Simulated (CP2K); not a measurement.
# PBE/DZVP on SnO: a test of settings

Aim: start from a run with usual settings and see what each changed setting does to the results.

Program: CP2K 2026.2. Level of theory: PBE/DZVP, atoms fixed, no spin polarisation. These are calculated values, not measurements.

## 1. Starting point

The structure is cubic, space group Pm-3m (No. 221). Conventional cell: a = 3.103 Å, b = 3.103 Å, c = 3.103 Å, α = 90.00°, β = 90.00°, γ = 90.00°. Sn (site symmetry m-3m) has 8 O at 2.69 Å as nearest neighbours. Around O (site symmetry m-3m) lie 8 Sn at 2.69 Å.

Coordinates:

```xyz
2
Lattice="3.1034 0.0000 0.0000 0.0000 3.1034 0.0000 0.0000 0.0000 3.1034" Properties=species:S:1:pos:R:3 pbc="T T T"
Sn    0.0000    0.0000    0.0000
O     1.5517    1.5517    1.5517
```

The structure type (CsCl) is imposed and need not be the compound's stable one.

## 2. The reference run

A small atomic basis brings errors of its own in gap and pressure, and the grid adds noise to the pressure.

Input file run.inp:

```
&GLOBAL
 PROJECT run
 RUN_TYPE ENERGY_FORCE
 PRINT_LEVEL LOW
&END GLOBAL
&FORCE_EVAL
 METHOD QS
 STRESS_TENSOR ANALYTICAL
 &DFT
  BASIS_SET_FILE_NAME BASIS_MOLOPT
  POTENTIAL_FILE_NAME GTH_POTENTIALS
  &QS
   EXTRAPOLATION USE_GUESS
  &END QS
  &MGRID
   CUTOFF 500
   REL_CUTOFF 50
  &END MGRID
  &XC
   &XC_FUNCTIONAL PBE
   &END XC_FUNCTIONAL
  &END XC
  &KPOINTS
   SCHEME MONKHORST-PACK 5 5 5
   SYMMETRY F
   FULL_GRID F
  &END KPOINTS
  &SCF
   ADDED_MOS 8
   EPS_SCF 1e-6
   MAX_SCF 80
   &DIAGONALIZATION
   &END DIAGONALIZATION
   &MIXING
    METHOD BROYDEN_MIXING
    ALPHA 0.3
   &END MIXING
   &SMEAR
    METHOD FERMI_DIRAC
    ELECTRONIC_TEMPERATURE [K] 232
   &END SMEAR
   &PRINT
    &ITERATION_INFO
    &END ITERATION_INFO
   &END PRINT
  &END SCF
  &PRINT
   &BAND_STRUCTURE
    FILE_NAME bands.bs
    ADDED_MOS 6
    &KPOINT_SET
     UNITS B_VECTOR
     SPECIAL_POINT 0.00000000 0.00000000 0.00000000
     NPOINTS 0
    &END KPOINT_SET
    &KPOINT_SET
     UNITS B_VECTOR
     SPECIAL_POINT 0.00000000 0.50000000 0.00000000
     NPOINTS 0
    &END KPOINT_SET
    &KPOINT_SET
     UNITS B_VECTOR
     SPECIAL_POINT 0.50000000 0.50000000 0.00000000
     NPOINTS 0
    &END KPOINT_SET
    &KPOINT_SET
     UNITS B_VECTOR
     SPECIAL_POINT 0.50000000 0.50000000 0.50000000
     NPOINTS 0
    &END KPOINT_SET
    &KPOINT_SET
     UNITS B_VECTOR
     SPECIAL_POINT 0.00000000 0.12500000 -0.50000000
     NPOINTS 0
    &END KPOINT_SET
   &END BAND_STRUCTURE
  &END PRINT
 &END DFT
 &SUBSYS
  &CELL
   A 3.10340678 0.00000000 0.00000000
   B -0.00000000 3.10340678 0.00000000
   C -0.00000000 -0.00000000 3.10340678
  &END CELL
  &COORD
   SCALED
   Sn -0.00000000 -0.00000000 0.00000000
   O 0.50000000 0.50000000 0.50000000
  &END COORD
  &KIND Sn
   BASIS_SET DZVP-MOLOPT-SR-GTH
   POTENTIAL GTH-PBE
  &END KIND
  &KIND O
   BASIS_SET DZVP-MOLOPT-SR-GTH
   POTENTIAL GTH-PBE
  &END KIND
 &END SUBSYS
 &PRINT
  &STRESS_TENSOR
  &END STRESS_TENSOR
  &FORCES
  &END FORCES
 &END PRINT
&END FORCE_EVAL
```

Run with:

```
$ cp2k.psmp -i run.inp
```

Log, cut to the lines that bear on the results:

```text
[...]
 CP2K| version string:                                       CP2K version 2026.2
[...]
                             - Atoms:                                          2
[...]
                             - Spherical basis functions:                     26
[...]
 Number of electrons:                                                         10
[...]
     1 NoMix/Diag. 0.30E+00    0.4     0.43243184       -19.5479049947 -1.95E+01
[...]
     8 Broy./Diag. 0.30E+00    0.5     0.00000089       -19.4840287385  1.56E-03
  *** SCF run converged in     8 steps ***
[...]
  Overlap energy of the core charge distribution:               0.00000000005889
  Self energy of the core charge distribution:                -48.98656520855599
  Core Hamiltonian energy:                                     13.29882716137609
  Hartree energy:                                              20.72986501918233
  Exchange-correlation energy:                                 -4.52615571056146
  Electronic entropic energy:                                  -0.00000000000008
  Fermi energy:                                                 0.24381379244225
  Total energy:                                               -19.48402873850021
  Total energy (extrapolated to T->0):                        -19.48402873850016
[...]
 ENERGY| Total FORCE_EVAL ( QS ) energy [hartree]            -19.484047238148879
 FORCES| Atomic forces [hartree/bohr]
 FORCES|   Atom     x               y               z               |f|
 FORCES|      1  1.66558066E-12  1.66597228E-12  1.66465042E-12   2.88455952E-12
 FORCES|      2 -9.13903743E-13 -9.17270119E-13 -9.09838313E-13   1.58253287E-12
 FORCES| Sum     7.51676913E-13  7.48702165E-13  7.54812109E-13
 FORCES| Total atomic force                                       1.30204241E-12
 STRESS| Analytical stress tensor [bar]
 STRESS|                        x                   y                   z
 STRESS|      x        6.17385392521E+04   8.47101606645E-07   8.45941383027E-07
 STRESS|      y        8.47101606645E-07   6.17385162322E+04   8.46855122886E-07
 STRESS|      z        8.45941383027E-07   8.46855122886E-07   6.17385094882E+04
 STRESS| 1/3 Trace                                             6.17385216575E+04
 STRESS| Determinant                                           2.35325330868E+14
[...]
```

Wall time 5.8 s (2 threads of Arm Neoverse V2, shared host); peak memory 0.22 GiB.

No gap; pressure 6.2 GPa.

## 3. Change: XC_FUNCTIONAL = BP

run.inp: that of step 2 with these lines changed.

```diff
@@ -19,3 +19,3 @@
   &XC
-   &XC_FUNCTIONAL PBE
+   &XC_FUNCTIONAL BP
    &END XC_FUNCTIONAL
```

Run with:

```
$ cp2k.psmp -i run.inp
```

Log, cut to the lines that bear on the results:

```text
[...]
 CP2K| version string:                                       CP2K version 2026.2
[...]
                             - Atoms:                                          2
[...]
                             - Spherical basis functions:                     26
[...]
 Number of electrons:                                                         10
[...]
     1 NoMix/Diag. 0.30E+00    0.4     0.44063078       -19.5848974980 -1.96E+01
[...]
    10 Broy./Diag. 0.30E+00    0.5     0.00000033       -19.5245489802 -9.77E-07
  *** SCF run converged in    10 steps ***
[...]
  Overlap energy of the core charge distribution:               0.00000000005889
  Self energy of the core charge distribution:                -48.98656520855599
  Core Hamiltonian energy:                                     13.31194537514568
  Hartree energy:                                              20.72035823128072
  Exchange-correlation energy:                                 -4.57028737811731
  Electronic entropic energy:                                  -0.00000000000001
  Fermi energy:                                                 0.24065325023712
  Total energy:                                               -19.52454898018801
  Total energy (extrapolated to T->0):                        -19.52454898018800
[...]
 ENERGY| Total FORCE_EVAL ( QS ) energy [hartree]            -19.524551984372646
 FORCES| Atomic forces [hartree/bohr]
 FORCES|   Atom     x               y               z               |f|
 FORCES|      1  1.65778837E-12  1.65844404E-12  1.65872608E-12   2.87229370E-12
 FORCES|      2 -9.56455606E-13 -9.56785718E-13 -9.55248439E-13   1.65612373E-12
 FORCES| Sum     7.01332762E-13  7.01658327E-13  7.03477640E-13
 FORCES| Total atomic force                                       1.21617139E-12
 STRESS| Analytical stress tensor [bar]
 STRESS|                        x                   y                   z
 STRESS|      x        7.07870018178E+04   8.31990523787E-07   8.32801046101E-07
 STRESS|      y        8.31990523787E-07   7.07869797210E+04   8.31128013784E-07
 STRESS|      z        8.32801046101E-07   8.31128013784E-07   7.07869727044E+04
 STRESS| 1/3 Trace                                             7.07869847477E+04
 STRESS| Determinant                                           3.54699225655E+14
[...]
```

Run time: 6.8 s. Hardware: 2 threads of Arm Neoverse V2, shared host; peak memory 0.22 GiB.

Totals of another method or basis aren't compared here.

## 4. Change: KPOINTS = 7x7x7

run.inp: that of step 3 with these lines changed.

```diff
@@ -19,3 +19,3 @@
   &XC
-   &XC_FUNCTIONAL BP
+   &XC_FUNCTIONAL PBE
    &END XC_FUNCTIONAL
@@ -23,3 +23,3 @@
   &KPOINTS
-   SCHEME MONKHORST-PACK 5 5 5
+   SCHEME MONKHORST-PACK 7 7 7
    SYMMETRY F
```

Run with:

```
$ cp2k.psmp -i run.inp
```

Log, cut to the lines that bear on the results:

```text
[...]
 CP2K| version string:                                       CP2K version 2026.2
[...]
                             - Atoms:                                          2
[...]
                             - Spherical basis functions:                     26
[...]
 Number of electrons:                                                         10
[...]
     1 NoMix/Diag. 0.30E+00    0.7     0.43250393       -19.5479049947 -1.95E+01
[...]
    10 Broy./Diag. 0.30E+00    0.8     0.00000010       -19.4840499175 -8.64E-07
  *** SCF run converged in    10 steps ***
[...]
  Overlap energy of the core charge distribution:               0.00000000005889
  Self energy of the core charge distribution:                -48.98656520855599
  Core Hamiltonian energy:                                     13.29502691542382
  Hartree energy:                                              20.73288420148998
  Exchange-correlation energy:                                 -4.52539582554850
  Electronic entropic energy:                                  -0.00000000036475
  Fermi energy:                                                 0.23620245274685
  Total energy:                                               -19.48404991749654
  Total energy (extrapolated to T->0):                        -19.48404991731417
[...]
 ENERGY| Total FORCE_EVAL ( QS ) energy [hartree]            -19.484052092402521
 FORCES| Atomic forces [hartree/bohr]
 FORCES|   Atom     x               y               z               |f|
 FORCES|      1  1.54636543E-12  1.54521493E-12  1.54628375E-12   2.67767224E-12
 FORCES|      2 -9.40469468E-13 -9.45481589E-13 -9.48920718E-13   1.63672502E-12
 FORCES| Sum     6.05895961E-13  5.99733336E-13  5.97363034E-13
 FORCES| Total atomic force                                       1.04097675E-12
 STRESS| Analytical stress tensor [bar]
 STRESS|                        x                   y                   z
 STRESS|      x        5.96628064689E+04   8.09099761321E-07   8.09442877451E-07
 STRESS|      y        8.09099761321E-07   5.96627841043E+04   8.09401680197E-07
 STRESS|      z        8.09442877451E-07   8.09401680197E-07   5.96627933491E+04
 STRESS| 1/3 Trace                                             5.96627946408E+04
 STRESS| Determinant                                           2.12378611120E+14
[...]
```

Wall time 9.6 s (2 threads of Arm Neoverse V2, shared host); peak memory 0.22 GiB.

Neither run has a gap; the energy moves by -0.1 meV/atom.

## 5. Change: CUTOFF = 280

run.inp: that of step 4 with these lines changed.

```diff
@@ -15,3 +15,3 @@
   &MGRID
-   CUTOFF 500
+   CUTOFF 280
    REL_CUTOFF 50
@@ -23,3 +23,3 @@
   &KPOINTS
-   SCHEME MONKHORST-PACK 7 7 7
+   SCHEME MONKHORST-PACK 5 5 5
    SYMMETRY F
```

Run with:

```
$ cp2k.psmp -i run.inp
```

Log, cut to the lines that bear on the results:

```text
[...]
 CP2K| version string:                                       CP2K version 2026.2
[...]
                             - Atoms:                                          2
[...]
                             - Spherical basis functions:                     26
[...]
 Number of electrons:                                                         10
[...]
     1 NoMix/Diag. 0.30E+00    0.4     0.43269904       -19.5482621090 -1.95E+01
[...]
    10 Broy./Diag. 0.30E+00    0.5     0.00000008       -19.4844242672 -8.10E-07
  *** SCF run converged in    10 steps ***
[...]
  Overlap energy of the core charge distribution:               0.00000000005889
  Self energy of the core charge distribution:                -48.98656520855599
  Core Hamiltonian energy:                                     13.29931801195998
  Hartree energy:                                              20.72947015594172
  Exchange-correlation energy:                                 -4.52664722656597
  Electronic entropic energy:                                  -0.00000000000009
  Fermi energy:                                                 0.24383156369982
  Total energy:                                               -19.48442426716145
  Total energy (extrapolated to T->0):                        -19.48442426716141
[...]
 ENERGY| Total FORCE_EVAL ( QS ) energy [hartree]            -19.484426678400439
 FORCES| Atomic forces [hartree/bohr]
 FORCES|   Atom     x               y               z               |f|
 FORCES|      1  5.75665558E-12  5.75634147E-12  5.75584091E-12   9.97016826E-12
 FORCES|      2  1.45086142E-10  1.45079624E-10  1.45078333E-10   2.51288298E-10
 FORCES| Sum     1.50842797E-10  1.50835966E-10  1.50834174E-10
 FORCES| Total atomic force                                       2.61258466E-10
 STRESS| Analytical stress tensor [bar]
 STRESS|                        x                   y                   z
 STRESS|      x        6.19006857867E+04   8.39565187388E-05   8.39576038198E-05
 STRESS|      y        8.39565187388E-05   6.19006627705E+04   8.39571893062E-05
 STRESS|      z        8.39576038198E-05   8.39571893062E-05   6.19006560252E+04
 STRESS| 1/3 Trace                                             6.19006681941E+04
 STRESS| Determinant                                           2.37184339861E+14
[...]
```

It took 6.9 s on 2 threads of Arm Neoverse V2, shared host; peak memory 0.19 GiB.

Neither run has a gap; the energy moves by -5.2 meV/atom.

(Part 1 of 2 ends here.)
